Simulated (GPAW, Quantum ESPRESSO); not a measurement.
# Ga K-edge XANES of GaN (P6_3mc), part 2 of 5

Do two independent programs agree on the Ga K edge of GaN (P6_3mc)? The same cell and functional are run with XSpectra and with GPAW.

Quantum ESPRESSO 7.5 and GPAW 26.7.0; core-hole supercells, plane-wave PAW LDA.

So far. Step 2 (Ground state of the crystal (Quantum ESPRESSO)): The mesh shows a gap of 1.98 eV, so the hole is first treated in a charged cell, without the excited electron. Step 3 (Spectrum without a core hole, Ga atom 1 (Quantum …): Main maxima below 30 eV (height): 8.8 eV (1.62) and 19.6 eV (1.29). A K edge sees empty p states on the absorber.

The database entry behind the starting cell differs from later determinations by our own check (about 0.3 % short, ideal inner coordinate), so it need not match the best structure at ambient conditions.

### Step 6. Supercell with FCH, Ga atom 1 (Quantum ESPRESSO)

Level of this step: plane-wave PAW DFT, LDA, scalar-relativistic, self-consistent field (Quantum ESPRESSO).

The holes are 5.5 Å apart. The excited electron is left out and a uniform background balances the charge.

File scf.in:

```
&control
   calculation='scf', prefix='x', pseudo_dir='../pp', outdir='tmp', tprnfor=.true.
/
&system
   ibrav=0, nat=12, ntyp=3, nbnd=58
   ecutwfc=62, ecutrho=370
   occupations='fixed'
   tot_charge=1
/
&electrons
   conv_thr=1.2e-07, electron_maxstep=120
   mixing_beta=0.5
/
ATOMIC_SPECIES
Ga0 1.0 Ga.lda-dnl-kjpaw-1sch.UPF
Ga 1.0 Ga.lda-dnl-kjpaw.UPF
N 1.0 N.lda-n-kjpaw.UPF
CELL_PARAMETERS angstrom
  0.00000000 -5.50792157 0.00000000
  4.77000000 -2.75396078 0.00000000
  -1.59000000 2.75396078 5.16600000
ATOMIC_POSITIONS crystal
Ga0  0.83333333 0.50000000 0.50000000
Ga   0.16666667 0.83333333 0.50000000
Ga   0.50000000 0.16666667 0.50000000
Ga   0.66666667 0.00000000 0.00000000
Ga   0.00000000 0.33333333 0.00000000
Ga   0.33333333 0.66666667 0.00000000
N    0.95833333 0.62500000 0.87500000
N    0.29166667 0.95833333 0.87500000
N    0.62500000 0.29166667 0.87500000
N    0.79166667 0.12500000 0.37500000
N    0.12500000 0.45833333 0.37500000
N    0.45833333 0.79166667 0.37500000
K_POINTS automatic
4 4 4 0 0 0
```

On the command line:

```sh
$ OMP_NUM_THREADS=1 mpirun --oversubscribe --bind-to none -np 4 pw.x -nk 4 -in scf.in > scf.out
```

Output:

```text
     [... banner and references ...]
[banner, memory and clock lines left out]
using ibrav=0 with symmetry is DISCOURAGED, use correct ibrav instead

     G-vector sticks info

     bravais-lattice index     =            0
     lattice parameter (alat)  =      10.4085  a.u.
     unit-cell volume          =     915.9191 (a.u.)^3
     number of atoms/cell      =           12
     number of atomic types    =            3
     number of electrons       =       108.00
     number of Kohn-Sham states=           58
     kinetic-energy cutoff     =      62.0000  Ry
     charge density cutoff     =     370.0000  Ry
     scf convergence threshold =      1.2E-07
     mixing beta               =       0.5000
     number of iterations used =            8  plain     mixing
     Exchange-correlation= SLA  PZ   NOGX NOGC
                           (   1   1   0   0   0   0   0)

     celldm(1)=  10.408463  celldm(2)=   0.000000  celldm(3)=   0.000000
     celldm(4)=   0.000000  celldm(5)=   0.000000  celldm(6)=   0.000000

     crystal axes: (cart. coord. in units of alat)
               a(1) = (   0.000000  -1.000000   0.000000 )
               a(2) = (   0.866025  -0.500000   0.000000 )
               a(3) = (  -0.288675   0.500000   0.937922 )

     reciprocal axes: (cart. coord. in units 2 pi/alat)
               b(1) = ( -0.577350 -1.000000  0.355396 )
               b(2) = (  1.154701  0.000000  0.355396 )
               b(3) = (  0.000000  0.000000  1.066187 )

     PseudoPot. #1 for Ga:     Pseudo is Projector augmented-wave + core cor, Zval = 14.0

     PseudoPot. #2 for Ga:     Pseudo is Projector augmented-wave + core cor, Zval = 13.0

     ../pp/N.lda-n-kjpaw.UPF
[...]
iteration # 11     ecut=    62.00 Ry     beta= 0.50
     Davidson diagonalization with overlap
     ethr =  2.65E-10,  avg # of iterations =  3.1

     End of self-consistent calculation

          k = 0.0000 0.0000 0.0000 (  7561 PWs)   bands (ev):

   -15.0811 -15.0811 -15.0797 -15.0139 -15.0139  -6.5916  -5.1673  -5.1440
    -5.1440  -4.9835  -4.8909  -3.7486  -3.7486  -3.6898  -3.6207  -3.6207
    -3.5990  -3.5990  -3.5868  -3.5234  -3.5234  -3.4427  -3.4427  -3.4212
    -3.4212  -3.3663  -3.3328  -3.2925  -3.2925  -3.2756  -3.2756  -2.3254
    -2.1316  -2.1316  -1.6985  -1.3672   1.7178   2.6914   3.5067   3.6445
     3.6445   4.5367   4.5367   6.0075   6.0075   7.1536   7.6089   7.6089
     7.9694   8.3029   8.3029   9.4889   9.6294   9.6294  11.3372  13.5772
    15.2554  15.5582

     [... bands of 13 further k-points ...]

     highest occupied, lowest unoccupied level (ev):     9.6294   11.3372

!    total energy              =   -1813.53879333 Ry
     total all-electron energy =    -23185.633001 Ry
     estimated scf accuracy    <       0.00000008 Ry

     The total energy is the sum of the following terms:
     one-electron contribution =    -568.50438920 Ry
     hartree contribution      =     395.19243397 Ry
     xc contribution           =    -292.77768389 Ry
     ewald contribution        =    -717.30359472 Ry
     one-center paw contrib.   =    -630.14555950 Ry

     convergence has been achieved in  11 iterations

     Forces acting on atoms (cartesian axes, Ry/au):

     atom    1 type  1   force =     0.00000000    0.00000000    0.00036593
     atom    2 type  2   force =     0.00000000    0.00000000    0.02482903
     atom    3 type  2   force =     0.00000000    0.00000000    0.02077387
[...]
atom   11 type  3   force =     0.00297143    0.04249416    0.01643466
     atom   12 type  3   force =    -0.03828674   -0.01867375    0.01643466

     Total force =     0.108608     Total SCF correction =     0.000259

     XML data file, charge density, pseudopotentials, collected wavefunctions
```

Wall time 67 s (4 MPI ranks of Arm Neoverse V1, shared host); peak memory 0.28 GiB.

Energy with the hole: -315456.607 eV, cores included.

### Step 7. Spectrum with FCH, Ga atom 1 (Quantum ESPRESSO)

The Lanczos recursion gives the spectrum without computing empty bands; each polarisation needs a run of its own on the full k mesh. xe0 is set between filled and empty states, and states below it are cut. The file of filecore holds the core orbital, taken from the hole-free data set.

File xspectra.in:

```
&input_xspectra
   calculation='xanes_dipole', edge='K'
   prefix='x', outdir='tmp', xiabs=1, xe0=10.4833
   xonly_plot=.false., x_save_file='xanes.sav'
   xniter=3000, xcheck_conv=20, xerror=0.005
   xcoordcrys=.false., xepsilon(1)=1, xepsilon(2)=0, xepsilon(3)=0
/
&plot
   xnepoint=413, xemin=-10, xemax=45, terminator=.true., cut_occ_states=.true.
   xgamma=0.4
/
&pseudos
   filecore='../Ga.wfc'
/
&cut_occ
   cut_desmooth=0.1, cut_stepl=0.05, cut_stepu=0.05, cut_ierror=1e-5
/
4 4 4 0 0 0
```

xspectra_1.in, as its differences from xspectra.in of step 7:

```diff
@@ -5,3 +5,3 @@
    xniter=3000, xcheck_conv=20, xerror=0.005
-   xcoordcrys=.false., xepsilon(1)=1, xepsilon(2)=0, xepsilon(3)=0
+   xcoordcrys=.false., xepsilon(1)=0, xepsilon(2)=0, xepsilon(3)=1
 /
```

On the command line:

```sh
$ OMP_NUM_THREADS=1 mpirun --oversubscribe --bind-to none -np 4 xspectra.x -nk 4 -in xspectra.in > xspectra.out
```

Output:

```text
     [... banner and references ...]
Reading input_file

     calculation: xanes_dipole

     xepsilon  [cartesian coordinates]:   1.000000   0.000000   0.000000

     xonly_plot: FALSE
        => complete calculation: Lanczos + spectrum plot

     filecore (core-wavefunction file): ../Ga.wfc

     main plot parameters:
        cut_occ_states: TRUE
        gamma_mode:  constant
        -> using xgamma [eV]:  0.40
        xemin [eV]: -10.00
        xemax [eV]:  45.00
        xnepoint:  413
        xe0 [eV]:  10.483300 (energy zero read in input file)

     WARNING: variable ef_r is obsolete

                      Reading SCF save directory: x.save

     tmp/x.save/

     Exchange-correlation= PZ
                           (   1   1   0   0   0   0   0)

     G-vector sticks info

                           Getting the Fermi energy

     From SCF save directory:
        ehomo [eV]:    9.6294 (highest occupied level)
        elumo [eV]:   11.3372 (lowest occupied level)
        ef    [eV]:    9.6294

     -> ef (in eV) will be written in x_save_file

                           Energy zero of the spectrum

     -> ef will NOT be used as energy zero of the spectrum
       (because xe0 read in input file)

     G-vector sticks info

     bravais-lattice index     =            0
     lattice parameter (alat)  =      10.4085  a.u.
     unit-cell volume          =     915.9191 (a.u.)^3
     number of atoms/cell      =           12
     number of atomic types    =            3
     number of electrons       =       108.00
     number of Kohn-Sham states=           58
     kinetic-energy cutoff     =      62.0000  Ry
     charge density cutoff     =     370.0000  Ry
     Exchange-correlation= PZ
                           (   1   1   0   0   0   0   0)

     celldm(1)=  10.408463  celldm(2)=   0.000000  celldm(3)=   0.000000
     celldm(4)=   0.000000  celldm(5)=   0.000000  celldm(6)=   0.000000

     crystal axes: (cart. coord. in units of alat)
               a(1) = (   0.000000  -1.000000   0.000000 )
               a(2) = (   0.866025  -0.500000   0.000000 )
               a(3) = (  -0.288675   0.500000   0.937922 )

     reciprocal axes: (cart. coord. in units 2 pi/alat)
               b(1) = ( -0.577350 -1.000000  0.355396 )
               b(2) = (  1.154701  0.000000  0.355396 )
               b(3) = (  0.000000  0.000000  1.066187 )

     PseudoPot. #1 for Ga:     Pseudo is Projector augmented-wave + core cor, Zval = 14.0

     PseudoPot. #2 for Ga:     Pseudo is Projector augmented-wave + core cor, Zval = 13.0

     ../pp/N.lda-n-kjpaw.UPF
     Pseudo is Projector augmented-wave + core cor, Zval =  5.0
     Shape of augmentation charge: PSQ
     Using radial grid of 1085 points,  4 beta functions with:
                l(1) =   0
                l(2) =   0
                l(3) =   1
                l(4) =   1
     Q(r) pseudized with 0 coefficients

     atomic species   valence    mass     pseudopotential
     Ga0              14.00     1.00000     Ga( 1.00)
     Ga               13.00     1.00000     Ga( 1.00)
     N                 5.00     1.00000     N ( 1.00)

      3 Sym. Ops. (no inversion) found

   Cartesian axes

     site n.     atom                  positions (alat units)
         1        Ga0    tau(   1) = (   0.2886751  -0.8333333   0.4689609  )
         2        Ga     tau(   2) = (   0.5773503  -0.3333333   0.4689609  )
         3        Ga     tau(   3) = (   0.0000000  -0.3333333   0.4689609  )
         4        Ga     tau(   4) = (   0.0000000  -0.6666667   0.0000000  )
         5        Ga     tau(   5) = (   0.2886751  -0.1666667   0.0000000  )
         6        Ga     tau(   6) = (   0.5773503  -0.6666667   0.0000000  )
         7        N      tau(   7) = (   0.2886751  -0.8333333   0.8206816  )
         8        N      tau(   8) = (   0.5773503  -0.3333333   0.8206816  )
         9        N      tau(   9) = (   0.0000000  -0.3333333   0.8206816  )
        10        N      tau(  10) = (  -0.0000000  -0.6666667   0.3517207  )
[...]
k(    4) = (   0.0000000   0.0000000   0.7996402), wk =   0.0312500
        k(    5) = (   0.2886751   0.0000000   0.0888489), wk =   0.0312500
[...]
k(   62) = (   0.4330127  -0.7500000   0.7996402), wk =   0.0312500
        k(   63) = (   0.4330127  -0.7500000   1.0661869), wk =   0.0312500
        k(   64) = (   0.4330127  -0.7500000   1.3327336), wk =   0.0312500

     Dense  grid:   109979 G-vectors     FFT dimensions: (  72,  72,  72)

     Smooth grid:    60391 G-vectors     FFT dimensions: (  54,  54,  60)

     The potential is recalculated from file :
     tmp/x.save/charge-density

     Starting wfcs are   78 atomic wfcs
     Checking if some PAW data can be deallocated...

               Reading core wavefunction file for the absorbing atom

     ../Ga.wfc successfully read

                              Attributing the PAW radii
                     for the absorbing atom [units: Bohr radius]

        PAW proj 1: r_paw(l= 0)= 3.30  (1.5*r_cut)
        PAW proj 2: r_paw(l= 0)= 3.30  (1.5*r_cut)
        PAW proj 3: r_paw(l= 1)= 3.30  (1.5*r_cut)
        PAW proj 4: r_paw(l= 1)= 3.30  (1.5*r_cut)
        PAW proj 5: r_paw(l= 2)= 2.55  (1.5*r_cut)
        PAW proj 6: r_paw(l= 2)= 2.55  (1.5*r_cut)

        NB: The calculation will not necessary use all these r_paw values.
            - For a edge in the electric-dipole approximation,
              only the r_paw(l=1) values are used.
            - For a K edge in the electric-quadrupole approximation,
              only the r_paw(l=2) values are used.

            - For a L2 or L3 edge in the electric-quadrupole approximation,

              all projectors (s, p and d) are used.

                          Starting XANES calculation
                     in the electric dipole approximation

     Method of calculation based on the Lanczos recursion algorithm
        - STEP 1: Construction of a kpoint-dependent Lanczos basis,
          in which the Hamiltonian is tridiagonal (each 'iter'
          corresponds to the calculation of one more Lanczos vector)
        - STEP 2: Calculation of the cross-section as a continued fraction
          averaged over the k-points.

     ... Begin STEP 1 ...

        Radial transition matrix element(s) used in the calculation of the
        initial vector of the Lanczos basis (|tilde{phi}_abs> normalized)
        | For PAW proj. (l=1) #1: radial matrix element =   0.003253398
        | For PAW proj. (l=1) #2: radial matrix element =   0.005403222

NB: the    16 k-point are not all listed below because npool=  4
        |-------------------------------------------------------------
        ! k-point #     1:  ( 0.0000,  0.0000,  0.0000),  0.0312,   1
        |-------------------------------------------------------------
 okvan= T
        |   Norm of the initial Lanczos vector: 0.47484852E-02
        |   Estimated error at iter     20:   1.01152812
        |   Estimated error at iter     40:   0.43364968
        |   Estimated error at iter     60:   0.35365267
        |   Estimated error at iter     80:   0.26773156
        |   Estimated error at iter    100:   0.27623648
[...]
!   => CONVERGED at iter    400 with error=  0.00400452
        |-------------------------------------------------------------
        ! k-point #     2:  ( 0.0000,  0.0000,  0.2665),  0.0312,   1
        |-------------------------------------------------------------
 okvan= T
        |   Norm of the initial Lanczos vector: 0.47484795E-02
[...]
!   => CONVERGED at iter    440 with error=  0.00416090
        |-------------------------------------------------------------
     [... 13 further k-points ...]
        ! k-point #    16:  ( 0.8660,  0.0000,  1.0662),  0.0312,   1
        |-------------------------------------------------------------
 okvan= T
        |   Norm of the initial Lanczos vector: 0.47484847E-02
[...]
|   Estimated error at iter    620:   0.00770120
        |   Estimated error at iter    640:   0.00623255
        |   Estimated error at iter    660:   0.00552253
        !   => CONVERGED at iter    680 with error=  0.00326795

     Results of STEP 1 successfully written in x_save_file
     x_save_file name:
     ->  xanes.sav
     x_save_file version:  2

     ... End STEP 1 ...

     ... Begin STEP 2 ...

     The spectrum is calculated using the following parameters:
        xe0 [eV]:   10.4833
        the occupied states are elimintate from the spectrum
        xemin [eV]: -10.00
        xemax [eV]:  45.00
        xnepoint:  413
        constant broadening parameter [eV]:    0.400
        Core level energy [eV]: -0.1037E+05
         (from electron binding energy of neutral atoms in X-ray data booklet)

     Cross-section successfully written in xanes.dat

     ... End STEP 2 ...

                                END JOB XSpectra
```

Wall time 3.2 min (4 MPI ranks); peak memory 0.18 GiB.

The Ga K spectrum, Ga atom 1, full core hole (charged cell) (energy from the lowest empty level; intensity scaled to a mean of 1 over the first 20 eV; folded afterwards to Lorentzian half width 0.91 eV up to 4 eV, rising linearly to 1.75 eV at 25 eV; the points at xe0, where the cut of filled states can leave a spike, are interpolated; polarised curves are means over the symmetry-equivalent atoms):

| E (eV) | isotropic | ε ⊥ c | ε ∥ c |
| --- | --- | --- | --- |
| -2.0 | 0.09 | 0.09 | 0.09 |
| -1.0 | 0.12 | 0.12 | 0.12 |
| 0.0 | 0.17 | 0.17 | 0.17 |
| 1.0 | 0.28 | 0.28 | 0.27 |
| 2.0 | 0.55 | 0.56 | 0.51 |
| 3.0 | 0.97 | 1.00 | 0.93 |
| 4.0 | 1.14 | 1.11 | 1.20 |
| 5.0 | 1.19 | 1.10 | 1.36 |
| 6.0 | 1.37 | 1.26 | 1.59 |
| 7.0 | 1.54 | 1.55 | 1.54 |
| 8.0 | 1.77 | 1.99 | 1.33 |
| 9.0 | 1.41 | 1.62 | 1.01 |
| 10.0 | 1.13 | 1.21 | 0.98 |
| 11.0 | 1.07 | 1.01 | 1.19 |
| 12.0 | 0.93 | 0.84 | 1.11 |
| 13.0 | 0.77 | 0.72 | 0.89 |
| 14.0 | 0.71 | 0.67 | 0.80 |
| 15.0 | 0.72 | 0.67 | 0.82 |
| 16.0 | 0.83 | 0.77 | 0.96 |
| 17.0 | 0.93 | 0.86 | 1.07 |
| 18.0 | 1.00 | 0.95 | 1.10 |
| 19.0 | 1.05 | 1.04 | 1.07 |
| 20.0 | 1.01 | 1.04 | 0.93 |
| 21.0 | 0.95 | 1.01 | 0.83 |
| 22.0 | 0.90 | 0.96 | 0.77 |
| 23.0 | 0.79 | 0.83 | 0.71 |
| 24.0 | 0.70 | 0.72 | 0.66 |
| 25.0 | 0.68 | 0.67 | 0.69 |
| 26.0 | 0.68 | 0.65 | 0.73 |
| 27.0 | 0.66 | 0.64 | 0.71 |
| 28.0 | 0.64 | 0.64 | 0.64 |
| 29.0 | 0.63 | 0.65 | 0.61 |
| 30.0 | 0.63 | 0.65 | 0.60 |
| 31.0 | 0.62 | 0.63 | 0.59 |
| 32.0 | 0.61 | 0.62 | 0.59 |

Main maxima below 30 eV (height): 7.8 eV (1.77) and 19.0 eV (1.05). 

### Step 8. Supercell with XCH, Ga atom 1 (Quantum ESPRESSO)

The holes are 5.5 Å apart. The excited electron is kept in the cell, where it fills the lowest empty states and screens the hole.

Changed against the first core-hole run: core hole to XCH.

Edit scf.in of step 6 so:

```diff
@@ -4,6 +4,5 @@
 &system
-   ibrav=0, nat=12, ntyp=3, nbnd=58
+   ibrav=0, nat=12, ntyp=3, nbnd=68
    ecutwfc=62, ecutrho=370
-   occupations='fixed'
-   tot_charge=1
+   occupations='smearing', smearing='gaussian', degauss=0.003
 /
```

On the command line:

```sh
$ OMP_NUM_THREADS=1 mpirun --oversubscribe --bind-to none -np 4 pw.x -nk 4 -in scf.in > scf.out
```

Output:

```text
     [... banner and references ...]
[banner, memory and clock lines left out]
using ibrav=0 with symmetry is DISCOURAGED, use correct ibrav instead

     G-vector sticks info

     bravais-lattice index     =            0
     lattice parameter (alat)  =      10.4085  a.u.
     unit-cell volume          =     915.9191 (a.u.)^3
     number of atoms/cell      =           12
     number of atomic types    =            3
     number of electrons       =       109.00
     number of Kohn-Sham states=           68
     kinetic-energy cutoff     =      62.0000  Ry
     charge density cutoff     =     370.0000  Ry
     scf convergence threshold =      1.2E-07
     mixing beta               =       0.5000
     number of iterations used =            8  plain     mixing
     Exchange-correlation= SLA  PZ   NOGX NOGC
                           (   1   1   0   0   0   0   0)

     celldm(1)=  10.408463  celldm(2)=   0.000000  celldm(3)=   0.000000
     celldm(4)=   0.000000  celldm(5)=   0.000000  celldm(6)=   0.000000

     crystal axes: (cart. coord. in units of alat)
               a(1) = (   0.000000  -1.000000   0.000000 )
               a(2) = (   0.866025  -0.500000   0.000000 )
               a(3) = (  -0.288675   0.500000   0.937922 )

     reciprocal axes: (cart. coord. in units 2 pi/alat)
               b(1) = ( -0.577350 -1.000000  0.355396 )
               b(2) = (  1.154701  0.000000  0.355396 )
               b(3) = (  0.000000  0.000000  1.066187 )

     PseudoPot. #1 for Ga:     Pseudo is Projector augmented-wave + core cor, Zval = 14.0

     PseudoPot. #2 for Ga:     Pseudo is Projector augmented-wave + core cor, Zval = 13.0

[...]
Davidson diagonalization with overlap
     ethr =  5.29E-10,  avg # of iterations =  1.0

     End of self-consistent calculation

          k = 0.0000 0.0000 0.0000 (  7561 PWs)   bands (ev):

   -14.5576 -14.5500 -14.5500 -14.4854 -14.4854  -6.5279  -5.2599  -5.0759
    -5.0646  -5.0646  -5.0502  -3.7663  -3.7578  -3.7578  -3.7077  -3.7077
    -3.6570  -3.6570  -3.6483  -3.6270  -3.6270  -3.5449  -3.5449  -3.5381
[...]
7.8629   8.4000   8.4000   9.4985   9.5802   9.5802  11.3688  13.4972
    15.3294  15.5407  15.5407  16.3576  16.3576  16.4449  17.3835  17.3835
    17.8084  18.5282  18.6717  18.6718

     [... bands of 13 further k-points ...]

     the Fermi energy is    13.4817 ev

!    total energy              =   -1812.58089662 Ry
     total all-electron energy =    -23184.675105 Ry
     estimated scf accuracy    <       0.00000011 Ry
     smearing contrib. (-TS)   =      -0.00017325 Ry
     internal energy E=F+TS    =   -1812.58072337 Ry

     The total energy is F=E-TS. E is the sum of the following terms:
     one-electron contribution =    -566.83413733 Ry
     hartree contribution      =     395.47988484 Ry
     xc contribution           =    -293.73004033 Ry
     ewald contribution        =    -717.30359472 Ry
     one-center paw contrib.   =    -630.19283582 Ry

     convergence has been achieved in  11 iterations

     Forces acting on atoms (cartesian axes, Ry/au):

     atom    1 type  1   force =     0.00000000    0.00000000   -0.00049740
     atom    2 type  2   force =    -0.00000000    0.00000000    0.00597873
     atom    3 type  2   force =     0.00000000    0.00000000    0.00823469
[...]
atom   11 type  3   force =     0.00004370    0.01134635    0.00631138
     atom   12 type  3   force =    -0.00984808   -0.00563533    0.00631138

     Total force =     0.036350     Total SCF correction =     0.000097

     XML data file, charge density, pseudopotentials, collected wavefunctions
```

Run time: 80 s. Hardware: 4 MPI ranks; peak memory 0.27 GiB; 5.3 min of CPU time.

Energy with the hole: -315443.575 eV, cores included.

### Step 9. Excitation energy, Ga atom 1 (Quantum ESPRESSO)

With the excited electron kept in the cell the system stays neutral, and the energy difference is an excitation energy by itself. In a small cell that electron takes up a good share of the lowest empty band, or all of one, which shifts the value from the true onset.

The total-energy difference is 10388.4 eV, raw.

[end of part 2 of 5]

[Banner, clock and machine lines of the logs are left out without a mark of their own.]

[Logs are printed without paths, hosts, clocks, repeated set-up lines and the standing remarks that a program may print on its own settings, such as how far it seeks lower states.]

[Hosts, paths, dates, database ids (printed as entryN), source tags and the programs' standing remarks are cut or masked in the printed files.]

[Lists of maxima count a maximum above −3 eV only where it reaches 4 % of the highest in the window and stands out from its surroundings by 2 % of it (1.5 % where it reaches 55 %); shoulders and weaker maxima are passed over, and of the rest the first, up to two pre-edge ones and the few strongest are named.]
